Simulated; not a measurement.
# LaF3 (P6_3/mmc): zero-pressure volume and bulk modulus with revPBE + D3(BJ)

One table from this session's results is given with a row withheld; the runs are named, their logs left out.

Program: an electronic-structure code. Level of theory: DFT revPBE + D3(BJ), scalar-relativistic, plane waves, PAW. These are calculated values, not measurements.

1 further run of the same task is left out (set aside as unsound or not needed).

## The system as given

Symmetry: P6_3/mmc, No. 194, hexagonal system. Conventional cell: a = 4.157 Å, b = 4.157 Å, c = 7.323 Å, α = 90.00°, β = 90.00°, γ = 120.00°. La (site symmetry -6m2) is surrounded by 11 F at 2.40 to 2.71 Å. F (site symmetry -6m2) is surrounded by 3 La at 2.40 Å. F (site symmetry 3m) is surrounded by 4 La at 2.41 to 2.71 Å.

Coordinates:

```cif
data_structure
_symmetry_space_group_name_H-M 'P 1'
_symmetry_Int_Tables_number 1
_cell_length_a 4.1568
_cell_length_b 4.1568
_cell_length_c 7.3229
_cell_angle_alpha 90.000
_cell_angle_beta 90.000
_cell_angle_gamma 120.000
_cell_volume 109.58
loop_
_atom_site_label
_atom_site_type_symbol
_atom_site_fract_x
_atom_site_fract_y
_atom_site_fract_z
_atom_site_occupancy
La1 La 0.33333 0.66667 0.25000 1
La2 La 0.66667 0.33333 0.75000 1
F1 F 0.00000 0.00000 0.25000 1
F2 F 0.00000 0.00000 0.75000 1
F3 F 0.33333 0.66667 0.57936 1
F4 F 0.66667 0.33333 0.07936 1
F5 F 0.66667 0.33333 0.42064 1
F6 F 0.33333 0.66667 0.92064 1
```

An earlier run on this cell at PBE gave 3.23 GPa at 13.697 Å³/atom (6×6×4 mesh), gap on the mesh 5.94 eV. The cell is compressed at this level.

Set-up of the first run:

File input.yaml:

```yaml
crystal:
  lattice:
    - [4.1567842102, 0.0, 0.0]
    - [-2.0783921051, 3.5998807241, 0.0]
    - [0.0, 0.0, 7.3229438647]
  atoms:
    - { symbol: La, position: [0.3333333333, 0.6666666667, 0.25] }
    - { symbol: La, position: [0.6666666667, 0.3333333333, 0.75] }
    - { symbol: F, position: [0.0, 0.0, 0.25] }
    - { symbol: F, position: [0.0, 0.0, 0.75] }
    - { symbol: F, position: [0.3333333333, 0.6666666667, 0.5793554546] }
    - { symbol: F, position: [0.6666666667, 0.3333333333, 0.0793554546] }
    - { symbol: F, position: [0.6666666667, 0.3333333333, 0.4206445454] }
    - { symbol: F, position: [0.3333333333, 0.6666666667, 0.9206445454] }
basis:
  ecutwfc: 420
  ecutrho_ratio: 4
kpoints:
  mp_grid: { grid: [6, 6, 4] }
hamiltonian:
  xc: revpbe
  dispersion: d3bj
scf:
  occupations: { method: gaussian, width: 0.05 }
output:
  forces: true
  stress: true
  eigenvalues: true
relax:
  f_tol: 0.02
  max_steps: 40
  cell: { stress_tol: 0.2, fix: [volume] }
```

Started as:

```bash
$ dft run input.yaml --threads 8 --pin off --max-ram 12288MiB --backend cpu --events-out ev --progress --plain --runs-dir out
```

Among the steps run: At the given cell; Stepping to 13.961 Å³/atom; Stepping to 14.057 Å³/atom; Volume × 0.98 of the new zero; Volume × 1.02 of the new zero; Volume × 0.96 of the new zero; Volume × 1.04 of the new zero.

One table of the session follows, with a row left open; its other results are not shown here.

It belongs to the step «Energy and pressure against volume». 

```
volume (Å³/atom)  energy (meV/atom)  pressure (GPa)
          13.495               7.91            4.69
          13.776               1.88            2.21
          14.057               0.00           -0.02
          14.338                  ?               ?
          14.619               6.71           -3.69
```

Q: Estimate the row for volume (Å³/atom) = 14.338 from the others.

Worked estimate for «energy (meV/atom)». A straight line through the neighbours (14.057, 0.00) and (14.619, 6.71) gives 0.00 + (6.71 − 0.00) × (14.338 − 14.057) / (14.619 − 14.057) = 3.35; a parabola fitted to 3 rows on both sides gives 1.61.

**Answer.** energy (meV/atom): 1.72; pressure (GPa): -1.96. In «energy (meV/atom)» the line misses by +1.63 and the parabola by -0.11.

Cost: 8 of the runs behind this (inputs of 8 atoms) needed 2.4 to 5.2 s of wall time each (median 4 s), on 8 threads of Arm Neoverse V1. Among them: PBE fixed-volume relaxation, 5.2 s. The hosts were shared, and the program was a development build.
